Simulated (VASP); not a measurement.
Crystal: GeI2.

```
Ge I
1.0
     4.20369    0.00000    0.00000
    -2.10185    3.64050    0.00000
     0.00000    0.00000   15.16029
Ge I
2 4
Direct
  0.00000 0.00000 0.00000
  0.00000 0.00000 0.50000
  0.66667 0.33333 0.88360
  0.33333 0.66667 0.11640
  0.66667 0.33333 0.61640
  0.33333 0.66667 0.38360
```

The cell was built by a generator and needn't be a form met in nature.

Base run:

- Program: VASP 6.6.1
- Functional: BLYP
- Potentials or basis: VASP PAW PBE potentials, release 64 (Ge_d, I)
- Cutoff: 520 eV
- k mesh: 5 × 5 × 2
- Occupations: fermi-dirac, width 0.05 eV
- Spin: no spin polarisation

Its results: band gap on the k mesh 2.08 eV, indirect (least direct gap 2.28 eV).

Problem. The run is repeated on the same cell with these changes: functional from BLYP to LDA; potentials or basis from VASP PAW PBE potentials, release 64 (Ge_d, I) to VASP PAW LDA potentials, release 64 (Ge_d, I). What comes out?

Solution. Band gap on the k mesh 1.89 eV, indirect (least direct gap 2.10 eV).

Caveats: spin-orbit coupling is left out, which moves the levels of the heavy elements; the mesh misses the band edges, which the band path finds closer together.

Wall-clock times with 6 atoms in the input: LDA band structure, 7.3 min; BLYP band structure, 7.9 min. They ran on one MPI rank of Intel Xeon Platinum 8375C (Ice Lake). Launch command: `mpirun -np 1 vasp_std > vasp.out`. This isn't a like-for-like benchmark. The hosts were shared, so the times are rough.
